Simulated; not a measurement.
Level of theory: DFT PBE, scalar-relativistic, plane waves, PAW. All cells share a 420 eV cutoff and Γ-centred k meshes spaced at most about 0.3 Å⁻¹ (about 0.25 or finer for metals, 2π included). No spin polarisation.

All energies are static (0 K, no zero-point motion).

Problem. Which of these relaxed structures of ZnCd3SO is the lowest in energy?
A.

```cif
data_structure
_symmetry_space_group_name_H-M 'P6mm'
_symmetry_Int_Tables_number 183
_cell_length_a 5.0993
_cell_length_b 5.0993
_cell_length_c 8.9336
_cell_angle_alpha 90.000
_cell_angle_beta 90.000
_cell_angle_gamma 120.000
_cell_volume 201.18
loop_
_atom_site_label
_atom_site_type_symbol
_atom_site_symmetry_multiplicity
_atom_site_Wyckoff_symbol
_atom_site_fract_x
_atom_site_fract_y
_atom_site_fract_z
_atom_site_occupancy
Zn1 Zn 1 a 0.00000 0.00000 0.85528 1
Cd1 Cd 1 a 0.00000 0.00000 0.15079 1
Cd2 Cd 2 b 0.33333 0.66667 0.19466 1
S1 S 1 a 0.00000 0.00000 0.59628 1
O1 O 1 a 0.00000 0.00000 0.41776 1
```

B.

```cif
data_structure
_symmetry_space_group_name_H-M 'P4/mmm'
_symmetry_Int_Tables_number 123
_cell_length_a 5.3669
_cell_length_b 5.3669
_cell_length_c 4.7995
_cell_angle_alpha 90.000
_cell_angle_beta 90.000
_cell_angle_gamma 90.000
_cell_volume 138.25
loop_
_atom_site_label
_atom_site_type_symbol
_atom_site_symmetry_multiplicity
_atom_site_Wyckoff_symbol
_atom_site_fract_x
_atom_site_fract_y
_atom_site_fract_z
_atom_site_occupancy
Zn1 Zn 1 b 0.00000 0.00000 0.50000 1
Cd1 Cd 2 e 0.00000 0.50000 0.50000 1
Cd2 Cd 1 a 0.00000 0.00000 0.00000 1
S1 S 1 d 0.50000 0.50000 0.50000 1
O1 O 1 c 0.50000 0.50000 0.00000 1
```

Solution. A. The other, B, lies 177 meV/atom higher. Forms: A P6mm; B P4/mmm. Counting O or S atoms around Cd and Zn (for each partner element, those within 1.25 times its shortest distance or 1.15 times the sum of covalent radii, where it is the nearest in units of that sum or under 1.3; the shortest distance is added where it exceeds 1.18 times the sum of covalent radii; a slash parts the counts of unlike sites): A has Zn 1, Cd 1/3 from 3.6 Å; B has Zn 4 from 3.8 Å, Cd 2/8 from 4.5 Å. Both come from invented guesses. The lowest form computed isn't among them: it has space group P4/mmm (No. 123), 26.0 Å³/atom and lies 183 meV/atom below the best shown. Even the lowest of the cells shown lies +0.24 eV/atom against the elements.

Cells relaxed within their symmetry can be saddle points. Some structure types and database cells were kept out of the candidates from the start, so a known form may be missing.
